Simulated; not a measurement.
# BaMn2As2: levels of theory, part 2 of 2

Aim: for BaMn2As2, compare levels of theory.

DFT LDA, scalar-relativistic, plane waves, PAW, and further levels as typed in the inputs. The steps go on from the part before.

## 4. Single point: PBEsol+U (U: Mn 2 eV)

input.yaml reads:

```yaml
crystal:
  lattice:
    - [-2.0843, 2.0843, 6.7365]
    - [2.0843, -2.0843, 6.7365]
    - [2.0843, 2.0843, -6.7365]
  atoms:
    - { symbol: Ba, position: [0.0, 0.0, 0.0] }
    - { symbol: Mn, position: [0.75, 0.25, 0.5], spin: 4.0 }
    - { symbol: Mn, position: [0.25, 0.75, 0.5], spin: -4.0 }
    - { symbol: As, position: [0.3615, 0.3615, 0.0] }
    - { symbol: As, position: [0.6385, 0.6385, 0.0] }
magnetization:
  spin_polarized: true
scf:
  occupations: { method: gaussian, width: 0.01 }
output:
  forces: true
  stress: true
  populations: true
hamiltonian:
  hubbard: { sites: [{ species: Mn, l: d, u_eff: 2.0 }] }
  xc: pbesol
kpoints:
  mp_grid: { grid: [10, 10, 10] }
```

Launch:

```console
$ dft run input.yaml --threads 2 --pin off --max-ram 6144MiB --backend cpu --events-out ev --progress --plain --runs-dir out
```

Output, shortened:

```text
[...]
SCF converged after 17 iterations
an eigenvalue changed by more than its tolerance at an iteration that met the thresholds in force, so the SCF went on 2 times, its first undamped step at iteration 15: the last check found none over its tolerance
Magnetization: 0.0000 μB (35.0000 up, 35.0000 down)
Absolute magnetization: 8.8743 μB (∫|ρ↑−ρ↓|, with the PAW one-centre terms)
Spin contamination: 4.5500 ħ² per cell (⟨S²⟩ above its minimum at these occupations)
Per-site moments (μB) at R_I (Å): [(-1.1587180848635176e-8, 1.439063947767679), (3.9727519886726803, 1.0598143761289427), (-3.9727519092969086, 1.0598143761289427), (-4.809640359505827e-8, 1.0598143761289427), (-4.809640367689191e-8, 1.0598143761289431)]
Free energy (F): -23227.374718 eV
[...]
E sigma→0 (E₀):  -23227.374718 eV
Fermi energy:    10.750813 eV
[...]
--- Forces (eV/Å), atoms counted from 1 ---
  atom   1  Ba     0.00000000     0.00000000     0.00000000
  atom   2  Mn     0.00000000     0.00000000     0.00000000
  atom   3  Mn    -0.00000000     0.00000000    -0.00000000
  atom   4  As    -0.00000000     0.00000000    -0.03260609
  atom   5  As     0.00000000     0.00000000     0.03260609
[...]
--- Stress (GPa, compression-positive) ---
       -1.520226       0.000000      -0.000000
        0.000000      -1.520226       0.000000
       -0.000000      -0.000000      -1.861561
  P = ⅓ Tr σ = -1.6340 GPa (-16.340 kbar)
--- Band table (eV; the first three rows and the last of 204) ---
[...]
Occupation matrices written to <dir>
--- Löwdin populations: 5 sites ---
  site symbol       q [e]    m [muB]
     0     Ba      8.3880    -0.0000
     1     Mn     14.1625     4.2695
     2     Mn     14.1625    -4.2695
     3     As     16.2906    -0.0000
     4     As     16.2906    -0.0000
  spilling = 0.010081 (of n_electrons = 70.000000)
```

Wall time 57 s (2 threads of Intel Xeon 6975P-C (Granite Rapids), shared host); peak memory 1.2 GiB.

Site by site:

| atom | moment in the atom's sphere (μB) | Löwdin electrons |
| --- | --- | --- |
| Ba1 | 0.00 | 8.39 |
| Mn2 | 3.97 | 14.16 |
| Mn3 | -3.97 | 14.16 |
| As4 | 0.00 | 16.29 |
| As5 | 0.00 | 16.29 |

The Löwdin counts miss 0.71 of the 70 electrons, which the atomic orbitals do not span, so they are no charges.

## 5. Single point: PBEsol+U (U: Mn 5 eV)

Changes to input.yaml since step 4:

```diff
@@ -19,4 +19,8 @@
   populations: true
+  write_density: true
+  write_potential: true
+  elf: true
+  volumetric_format: npy
 hamiltonian:
-  hubbard: { sites: [{ species: Mn, l: d, u_eff: 2.0 }] }
+  hubbard: { sites: [{ species: Mn, l: d, u_eff: 5.0 }] }
   xc: pbesol
```

Launch:

```console
$ dft run input.yaml --threads 2 --pin off --max-ram 6144MiB --backend cpu --events-out ev --progress --plain --runs-dir out
```

Output:

```text
Warning: RAYON_NUM_THREADS=2 ignored (pool sized by the plan → 2); use --threads N
basis.fft_grid_basis auto: the FFT boxes are laid along the combinations [[1, -1, 0], [0, 1, 0], [1, 0, 1]] of the cell's own vectors, 5.895, 7.353 and 4.169 Å long. The dense box has 40×50×30 points. Along the cell's own vectors, as sized, it would have 50×50×50, 2.08 times as many. Of the 8 symmetry operations that the crystal satisfies within crystal.symmetry.tolerance (time reversal apart; of a slab, those that keep its plane) the dense box along the cell's own vectors carries 8, and the one as laid loses 7 of those. basis.fft_grid_basis: typed keeps the cell's own vectors: state it where this run's energies or levels are differenced outside the engine with another run's, or held beside a run that keeps those vectors. Those combinations have planes normal to reciprocal vector 3, as the cell's own vectors have. Each planar average written beside output.write_density, output.write_potential has a row for each plane of the box: 30. The volumetric files lie along those combinations, not along the cell's own vectors: a cube or XSF file states them, and fields.json those of NumPy files.
Ba: projections on atomic orbitals take those of the free atom [Kr 4d10] 5s2 5p6 6s2, of charge +0.00 (hamiltonian.pseudopotentials.projection_atoms); the dataset's partial waves leave at most 9.7e-6 of an orbital's norm unspanned inside its sphere
Mn: projections on atomic orbitals take those of the free atom [Ne] 3s2 3p6 3d5 4s2, of charge +0.00 (hamiltonian.pseudopotentials.projection_atoms); the dataset's partial waves leave at most 9.0e-7 of an orbital's norm unspanned inside its sphere
As: projections on atomic orbitals take those of the free atom [Ar] 3d10 4s2 4p3, of charge +0.00 (hamiltonian.pseudopotentials.projection_atoms); the dataset's partial waves leave at most 1.7e-6 of an orbital's norm unspanned inside its sphere
[... 6 set-up lines as earlier in the session ...]
  exchange = pbesol_x
  correlation = pbesol_c
Crystal: 5 atoms, lattice volume = 117.062 Å³
Basis set: ecut = 420 eV, 2267 PW (Γ), FFT grids on a1−a2, a2, a1+a3, exchange–correlation on 80×100×60 points (8 copies of the dense FFT grid, shifted against one another)
Bands: 47, of which v1, the nominal top of the filled ones, is band 35 counted from 1 (34 counted from 0)
[... 2 set-up lines as earlier in the session ...]
Magnetic group: BNS 139.538 (UNI 1198), of the structure as read, at distance tolerance 4.9e-5 Å
k-points: 102 of 1000 (time reversal used)
[... 11 set-up lines as earlier in the session ...]
Starting moments: Σ|m| = 8 μB on 2 of 5 sites
Starting magnetic order: antiferromagnet; an inversion exchanges its spin sublattices: spin-degenerate at every k-point
[... 1 set-up line as earlier in the session ...]
Functional: x = pbesol(κ = 0.804, μ = 0.12345679012345678), c = pbesol(β = 0.046)
SCF iter   1: F=—  HF=-23225.513647 eV  |F-HF|=—  |Δ(HF+E_count)|=         —  Δρ=3.46e-2 (↑3.46e-2 ↓3.46e-2)  dr2=2.75e0  dr2_m=8.43e-1  M=-0.000 μB ∫|m|=9.091 μB  β_m=1.00  ethr=3.10e-3  ⟨swp⟩=6.7  Hψ=38654  notcnv=0  defer=324
preconditioner: auto → Kerker (q_TF=auto, 2.504 Å⁻¹)  [metal: Δε(μ)=0.007 eV  Ē_g=9.456 eV  σ=0.010 eV  W_gap=0.35  n_scr=32 (ndim 8)  ℏωp=19.4 eV  f_vac=0.000  D(μ)=1.21/eV (n_scr^D=2)]
spin=Collinear: Kerker preconditioning applied to the charge; magnetization (m = ρ↑ − ρ↓) channel mixes plain (no charge-response kernel on spin).
SCF iter   2: F=—  HF=-23225.440762 eV  |F-HF|=—  |Δ(HF+E_count)|=   7.29e-2  Δρ=1.29e-2 (↑1.29e-2 ↓1.29e-2)  dr2=1.76e0  dr2_m=1.34e-2  M=-0.000 μB ∫|m|=9.369 μB  β_m=1.00  ethr=3.10e-3  ⟨swp⟩=2.9  Hψ=15497  notcnv=0  defer=1014
preconditioner: auto → Resta (q_TF=auto, 2.504 Å⁻¹)  ε∞=5.0  [insulator: Δε(μ)=0.030 eV  Ē_g=9.705 eV  σ=0.010 eV  W_gap=0.63  n_scr=32 (ndim 8)  ℏωp=19.4 eV  f_vac=0.000  D(μ)=0.88/eV (n_scr^D=2)  ε∞_Penn≈5.0]
spin=Collinear: Resta preconditioning applied to the charge; magnetization (m = ρ↑ − ρ↓) channel mixes plain (no charge-response kernel on spin).
SCF iter   3: F=—  HF=-23225.432874 eV  |F-HF|=—  |Δ(HF+E_count)|=   7.89e-3  Δρ=6.38e-3 (↑6.38e-3 ↓6.38e-3)  dr2=3.43e-1  dr2_m=4.23e-4  M=0.000 μB ∫|m|=9.425 μB  β_m=1.00  ethr=2.52e-3  ⟨swp⟩=3.1  Hψ=12213  notcnv=0  defer=1014
SCF iter   4: F=—  HF=-23225.533437 eV  |F-HF|=—  |Δ(HF+E_count)|=   1.01e-1  Δρ=2.49e-3 (↑2.49e-3 ↓2.49e-3)  dr2=3.41e-2  dr2_m=9.08e-5  M=0.000 μB ∫|m|=9.446 μB  β_m=1.00  ethr=4.90e-4  ⟨swp⟩=3.4  Hψ=17048  notcnv=0  defer=1046
SCF iter   5: F=—  HF=-23225.628076 eV  |F-HF|=—  |Δ(HF+E_count)|=   9.46e-2  Δρ=1.18e-3 (↑1.18e-3 ↓1.18e-3)  dr2=1.13e-2  dr2_m=6.31e-5  M=0.000 μB ∫|m|=9.461 μB  β_m=1.00  ethr=4.88e-5  ⟨swp⟩=3.3  Hψ=19181  notcnv=0  defer=1044
SCF iter   6: F=—  HF=-23225.673469 eV  |F-HF|=—  |Δ(HF+E_count)|=   4.54e-2  Δρ=5.25e-4 (↑5.25e-4 ↓5.25e-4)  dr2=6.03e-4  dr2_m=1.30e-4  M=0.000 μB ∫|m|=9.474 μB  β_m=1.00  ethr=1.62e-5  ⟨swp⟩=3.3  Hψ=14436  notcnv=0  defer=1044
SCF iter   7: F=—  HF=-23225.696320 eV  |F-HF|=—  |Δ(HF+E_count)|=   2.29e-2  Δρ=3.14e-4 (↑3.14e-4 ↓3.14e-4)  dr2=4.18e-4  dr2_m=3.93e-5  M=0.000 μB ∫|m|=9.482 μB  β_m=1.00  ethr=8.61e-7  ⟨swp⟩=3.0  Hψ=19665  notcnv=0  defer=1044
SCF iter   8: F=—  HF=-23225.708720 eV  |F-HF|=—  |Δ(HF+E_count)|=   1.24e-2  Δρ=1.11e-4 (↑1.11e-4 ↓1.11e-4)  dr2=4.83e-5  dr2_m=8.73e-6  M=0.000 μB ∫|m|=9.485 μB  β_m=0.30  ethr=5.98e-7  ⟨swp⟩=2.4  Hψ=17184  notcnv=0  defer=1044
Mixer restart at iter 8: flushing history
spin-set hold released at iteration 8 (site moments contracting): the magnetisation degrees of freedom join the quasi-Newton model from the next iteration; the mixer history was flushed
SCF iter   9: F=—  HF=-23225.715345 eV  |F-HF|=—  |Δ(HF+E_count)|=   6.63e-3  Δρ=1.76e-4 (↑1.76e-4 ↓1.76e-4)  dr2=1.25e-5  dr2_m=2.99e-5  M=0.000 μB ∫|m|=9.488 μB  β_m=0.65  ethr=6.89e-8  ⟨swp⟩=2.9  Hψ=18359  notcnv=0  defer=1044
SCF iter  10: F=—  HF=-23225.722032 eV  |F-HF|=—  |Δ(HF+E_count)|=   6.69e-3  Δρ=1.47e-4 (↑1.47e-4 ↓1.46e-4)  dr2=3.40e-5  dr2_m=2.05e-5  M=0.000 μB ∫|m|=9.497 μB  β_m=0.68  ethr=1.79e-8  ⟨swp⟩=3.0  Hψ=25622  notcnv=0  defer=1044
SCF iter  11: F=—  HF=-23225.722028 eV  |F-HF|=—  |Δ(HF+E_count)|=   4.74e-6  Δρ=6.88e-5 (↑6.85e-5 ↓6.88e-5)  dr2=3.28e-6  dr2_m=3.84e-6  M=0.000 μB ∫|m|=9.497 μB  β_m=0.70  ethr=1.79e-8  ⟨swp⟩=2.1  Hψ=15242  notcnv=0  defer=1044
SCF iter  12: F=—  HF=-23225.722026 eV  |F-HF|=—  |Δ(HF+E_count)|=   1.24e-6  Δρ=1.61e-5 (↑1.61e-5 ↓1.61e-5)  dr2=1.23e-6  dr2_m=2.25e-8  M=0.000 μB ∫|m|=9.498 μB  β_m=0.60  ethr=4.69e-9  ⟨swp⟩=2.0  Hψ=15684  notcnv=0  defer=1044
SCF iter  13: F=-23225.722026 eV  HF=-23225.722026 eV  |F-HF|=6.39e-9  |Δ(HF+E_count)|=   2.91e-7  Δρ=4.38e-6 (↑4.36e-6 ↓4.38e-6)  dr2=4.07e-8  dr2_m=8.58e-9  M=0.000 μB ∫|m|=9.498 μB  ethr=1.43e-10  ⟨swp⟩=17.6  Hψ=86509  notcnv=0
SCF 1 converged in 13 iterations: F = -23225.722026 eV  dr2 = 4.07e-8
SCF converged after 13 iterations
Magnetization: 0.0000 μB (35.0000 up, 35.0000 down)
Absolute magnetization: 9.5029 μB (∫|ρ↑−ρ↓|, with the PAW one-centre terms)
Spin contamination: 4.8714 ħ² per cell (⟨S²⟩ above its minimum at these occupations)
Per-site moments (μB) at R_I (Å): [(-1.953874245276303e-9, 1.439063947767679), (4.275756013709753, 1.0598143761289427), (-4.275756017305262, 1.0598143761289427), (-9.536267318001924e-9, 1.0598143761289427), (-9.536267335406557e-9, 1.0598143761289431)]
Free energy (F): -23225.722026 eV
Harris-Foulkes:  -23225.722026 eV  (|F-HF|=6.39e-9)
Internal energy: -23225.722026 eV  (E = F + TS)
E sigma→0 (E₀):  -23225.722026 eV
Fermi energy:    10.912798 eV
--- Per-component energies (eV) ---
  E_band       = -1109.850414
  E_kinetic    = 974.186944
  E_local      = -10029.722186  (includes V_loc(G=0)·N_el)
  E_nonlocal   = -775.140762
  E_hartree    = 4753.128170
  E_xc         = -547.194874
  E_vxc        = -580.564459  (∫ρ·V_xc dr)
  E_hubbard    = 2.186748  (on-site DFT+U / exact-exchange correction)
  E_vhub       = -22.379644  (the Hubbard potential's part of the band-sum identity)
  E_paw        = -11276.432220  (= ΣΔE_a)
  E_vpaw       = -182.476778  (= ΣTr[D̂ρ^β])
  E_aug_tail   = -0.000009  (compensation charges beyond the density's cutoff)
  E_ewald      = -6329.157427
  E_core_change = 2.423591  (= ΣΔE_core)
  E_smearing   = -0.000000  (= −TS)
  E_closure    = -0.000000  (closes the sum)
  Σ components = -23225.722026   (vs F -23225.722026, Δ=0.00e0)
--- Forces (eV/Å), atoms counted from 1 ---
  atom   1  Ba     0.00000000    -0.00000000     0.00000000
  atom   2  Mn     0.00000000     0.00000000     0.00000000
  atom   3  Mn    -0.00000000     0.00000000    -0.00000000
  atom   4  As    -0.00000000     0.00000000     0.71200974
  atom   5  As     0.00000000     0.00000000    -0.71200974
  max |Σ_I F_I| component: 3.62e-25 eV/Å
--- Stress (GPa, compression-positive) ---
        3.077476       0.000000      -0.000000
        0.000000       3.077476      -0.000000
       -0.000000      -0.000000       2.188698
  P = ⅓ Tr σ = 2.7812 GPa (27.812 kbar)
--- Band table (eV; the first three rows and the last of 204) ---
  k-point 0 ↑: bands = ["-71.2882", "-66.6257", "-40.1604", "-40.1454", "-40.1454", "-35.5676", "-35.5676", "-35.5573", "-23.9274", "-23.9274", "-23.9238", "-23.9231", "-23.9182", "-23.9182", "-23.9125", "-23.9121", "-23.9104", "-23.9089", "-17.2801", "-2.6981", "-2.2885", "-2.2885", "-0.7554", "0.5510", "4.3504", "4.5220", "4.5220", "4.7395", "4.7488", "6.6336", "8.6614", "8.6614", "10.3448", "10.3448", "10.6195", "11.3277", "12.3482", "12.4654", "13.0000", "13.5119", "14.2473", "14.2593", "14.2593", "15.3136", "15.4529", "15.4529", "15.5422"]
  k-point 1 ↑: bands = ["-71.2883", "-66.6256", "-40.1603", "-40.1454", "-40.1452", "-35.5681", "-35.5678", "-35.5573", "-23.9275", "-23.9274", "-23.9237", "-23.9230", "-23.9183", "-23.9182", "-23.9125", "-23.9121", "-23.9104", "-23.9088", "-17.2733", "-2.6638", "-2.3900", "-2.3325", "-0.5893", "0.5150", "4.4083", "4.4867", "4.5029", "4.7181", "4.8467", "6.7225", "8.3407", "8.5886", "9.7138", "9.8921", "10.5686", "11.8238", "12.6910", "13.0204", "13.2525", "13.4542", "13.7343", "14.2470", "14.6982", "14.9350", "15.2149", "15.5070", "15.8447"]
  k-point 2 ↑: bands = ["-71.2883", "-66.6255", "-40.1603", "-40.1456", "-40.1450", "-35.5690", "-35.5681", "-35.5572", "-23.9279", "-23.9274", "-23.9234", "-23.9228", "-23.9184", "-23.9183", "-23.9125", "-23.9123", "-23.9101", "-23.9087", "-17.2558", "-2.5796", "-2.5697", "-2.4449", "-0.2391", "0.4480", "4.4487", "4.4897", "4.5329", "4.6447", "5.0303", "6.8017", "7.7515", "8.3077", "9.0168", "9.3066", "10.4992", "12.5226", "12.6421", "13.1285", "13.3675", "13.6818", "13.9260", "14.0115", "14.6930", "14.8827", "15.1630", "15.6713", "16.0147"]
  k-point 101 ↓: bands = ["-71.2883", "-66.6256", "-40.1604", "-40.1454", "-40.1454", "-35.5677", "-35.5677", "-35.5573", "-23.9274", "-23.9274", "-23.9235", "-23.9235", "-23.9182", "-23.9182", "-23.9125", "-23.9121", "-23.9099", "-23.9094", "-17.2798", "-2.7926", "-2.2878", "-2.2878", "-0.1991", "0.0462", "4.4512", "4.4859", "4.4999", "4.4999", "4.7490", "8.0036", "8.6103", "8.8232", "8.8232", "10.2095", "10.2095", "11.2493", "11.2975", "13.5230", "13.5770", "14.2352", "14.2352", "14.5298", "14.5841", "14.7432", "15.4973", "15.7832", "15.9500"]
Occupation matrices written to <dir>
--- Löwdin populations: 5 sites ---
  site symbol       q [e]    m [muB]
     0     Ba      8.3871    -0.0000
     1     Mn     14.0183     4.5840
     2     Mn     14.0183    -4.5840
     3     As     16.4329    -0.0000
     4     As     16.4329    -0.0000
  spilling = 0.010151 (of n_electrons = 70.000000)
```

Run time: 56 s. Hardware: 2 threads of Intel Xeon 6975P-C (Granite Rapids), shared host; peak memory 1.2 GiB.

By site:

| atom | moment in the atom's sphere (μB) | Löwdin electrons |
| --- | --- | --- |
| Ba1 | 0.00 | 8.39 |
| Mn2 | 4.28 | 14.02 |
| Mn3 | -4.28 | 14.02 |
| As4 | 0.00 | 16.43 |
| As5 | 0.00 | 16.43 |

The Löwdin counts miss 0.71 of the 70 electrons, which the atomic orbitals do not span, so they are no charges.

Axes a, b and c in the maps are those of this run's conventional cell (a, b, c = 4.169, 4.169, 13.473 Å).

Density in a lattice plane of the grid's cell (edges 4.17 and 13.47 Å, at 0.000 of the third edge), which holds Ba and Mn and As.

Values in e/Å³, 12 rows by 6 columns:
```
 0.51  0.23  0.06  0.05  0.06  0.23
 0.04  0.05  0.12  0.23  0.12  0.05
 0.17  0.18  2.47 28.30  2.47  0.18
13.11  1.19  0.27  0.23  0.27  1.19
 1.50  0.47  0.12  0.05  0.12  0.47
 0.08  0.07  0.04  0.03  0.04  0.07
 1.50  0.47  0.12  0.05  0.12  0.47
13.11  1.19  0.27  0.23  0.27  1.19
 0.17  0.18  2.47 28.30  2.47  0.18
 0.04  0.05  0.12  0.23  0.12  0.05
 0.51  0.23  0.06  0.05  0.06  0.23
 0.19  1.34  0.17  0.03  0.17  1.34
```
Columns run along the first of these edges and rows up along the second, over one cell in 6 and 12 even steps from the bottom left corner. Atoms in the plane (fractional): Ba at (0.00, 0.00), Mn at (0.50, 0.75), Mn at (0.50, 0.25), As at (0.00, 0.36), As at (0.00, 0.64).

ELF in the same plane.

Ten even steps from ' ' (0.01) to '@' (0.89):
```
%%@@**      **@@
==::    ..    ::
    ..........  
......::++::....
++==..##@@##..==
****==::++::==**
::==##==..==##==
==####==..==%%##
####++..  ..++##
....          ..
####++..  ..++##
==##%%==..==####
::==##==..==##==
****==::++::==**
++==..##@@##..==
......::++::....
    ..........  
==::    ..    ::
%%@@**      **@@
  ++@@..  ..@@++
```
Columns run along the first of these edges and rows up along the second, over one cell in 8 and 20 even steps from the bottom left corner. Atoms in the plane (fractional): Ba at (0.00, 0.00), Mn at (0.50, 0.75), Mn at (0.50, 0.25), As at (0.00, 0.36), As at (0.00, 0.64).

Both are smooth fields of the valence electrons: close to the nuclei they are not physical.

Spin density (up less down) in a lattice plane of the grid's cell (edges 4.17 and 13.47 Å, at 0.000 of the third edge), which holds Ba and Mn and As.

Ten even steps from '0' (-8.23 e/Å³) to '9' (8.23 e/Å³):
```
55444445
45544455
45555555
45555555
45569655
44555554
44455544
44444444
44444444
54545545
55555555
55555555
55544455
55444445
54430344
54444444
54444444
54455544
44555554
55455454
```
Columns run along the first of these edges and rows up along the second, over one cell in 8 and 20 even steps from the bottom left corner. Atoms in the plane (fractional): Ba at (0.00, 0.00), Mn at (0.50, 0.75), Mn at (0.50, 0.25), As at (0.00, 0.36), As at (0.00, 0.64).

Maxima of ELF outside the ion cores: 0.74 beside As, off the lines to its neighbours, 1.2 Å from As.

## 6. Single point: PBEsol, mesh 8×8×8

Changes to input.yaml since step 5:

```diff
@@ -14,3 +14,3 @@
 scf:
-  occupations: { method: gaussian, width: 0.01 }
+  occupations: { method: fermi_dirac, width: 0.05 }
 output:
@@ -19,10 +19,9 @@
   populations: true
-  write_density: true
-  write_potential: true
-  elf: true
-  volumetric_format: npy
+  eigenstates:
+    nscf_kmesh: { grid: [10, 10, 10] }
+    top_band: c55
+    magnetocrystalline_anisotropy: { directions: [[0, 0, 1], [1, 0, 0]] }
 hamiltonian:
-  hubbard: { sites: [{ species: Mn, l: d, u_eff: 5.0 }] }
   xc: pbesol
 kpoints:
-  mp_grid: { grid: [10, 10, 10] }
+  mp_grid: { grid: [8, 8, 8] }
```

Launch:

```console
$ dft run input.yaml --threads 2 --pin off --max-ram 6144MiB --backend cpu --events-out ev --progress --plain --runs-dir out
```

Output, shortened:

```text
Warning: RAYON_NUM_THREADS=2 ignored (pool sized by the plan → 2); use --threads N
[...]
[... 5 set-up lines as earlier in the session ...]
[...]
Crystal: 5 atoms, lattice volume = 117.062 Å³
Basis set: ecut = 420 eV, 2267 PW (Γ), FFT grids on a1+a3, a2+a3, a3, exchange–correlation on 60×60×100 points (8 copies of the dense FFT grid, shifted against one another)
Bands: 47, of which v1, the nominal top of the filled ones, is band 35 counted from 1 (34 counted from 0)
[... 2 set-up lines as earlier in the session ...]
[...]
Free energy (F): -23229.039557 eV
[...]
E sigma→0 (E₀):  -23229.038772 eV
Entropy (-TS):   -0.001571 eV (-0.314 meV/atom)
Fermi energy:    10.683916 eV
[...]
--- Forces (eV/Å), atoms counted from 1 ---
  atom   1  Ba    -0.00000000     0.00000000     0.00000000
  atom   2  Mn     0.00000000     0.00000000    -0.00000000
  atom   3  Mn    -0.00000000     0.00000000    -0.00000000
  atom   4  As    -0.00000000     0.00000000    -0.71724724
  atom   5  As     0.00000000     0.00000000     0.71724724
[...]
--- Stress (GPa, compression-positive) ---
       -6.019322       0.000000      -0.000000
        0.000000      -6.019322      -0.000000
       -0.000000       0.000000      -5.682616
  P = ⅓ Tr σ = -5.9071 GPa (-59.071 kbar)
--- Band table (eV; the first three rows and the last of 118) ---
[...]
--- Löwdin populations: 5 sites ---
  site symbol       q [e]    m [muB]
     0     Ba      8.3935     0.0000
     1     Mn     14.2877     3.8355
     2     Mn     14.2877    -3.8355
     3     As     16.1464     0.0000
     4     As     16.1464     0.0000
  spilling = 0.010548 (of n_electrons = 70.000000)
```

It took 2 min on 2 threads of Intel Xeon 6975P-C (Granite Rapids), shared host; peak memory 1.3 GiB.

Per atom:

| atom | moment in the atom's sphere (μB) | Löwdin electrons |
| --- | --- | --- |
| Ba1 | 0.00 | 8.39 |
| Mn2 | 3.56 | 14.29 |
| Mn3 | -3.56 | 14.29 |
| As4 | 0.00 | 16.15 |
| As5 | 0.00 | 16.15 |

The Löwdin counts miss 0.74 of the 70 electrons, which the atomic orbitals do not span, so they are no charges.

## 7. Summary of results

The summary covers parts 1 to 2.

| step | level | k mesh | volume (Å³/atom) | pressure (GPa) | energy above the lowest (meV/atom) | gap on the mesh (eV) | moment (μB/cell) | largest site moment (μB) | time |
| --- | --- | --- | --- | --- | --- | --- | --- | --- | --- |
| 2 | LDA | 10×10×10 | 23.41 | -8.9 | n/a | 0.07 | 0.00 | 3.44 | 52 s |
| 3 | PBEsol | 10×10×10 | 23.41 | -5.9 | 0.0 | 0.14 | 0.00 | 3.56 | 39 s |
| 4 | PBEsol+U (U: Mn 2 eV) | 10×10×10 | 23.41 | -1.6 | n/a | 0.44 | 0.00 | 3.97 | 57 s |
| 5 | PBEsol+U (U: Mn 5 eV) | 10×10×10 | 23.41 | 2.8 | n/a | 0.59 | 0.00 | 4.28 | 56 s |
| 6 | PBEsol | 8×8×8 | 23.41 | -5.9 | 0.2 | 0.14 | 0.00 | 3.56 | 2 min |

Energies compare only among runs of one formula, size, charge, level and basis; each such set counts from its lowest member.

The magnetic state reached may not be the lowest one.
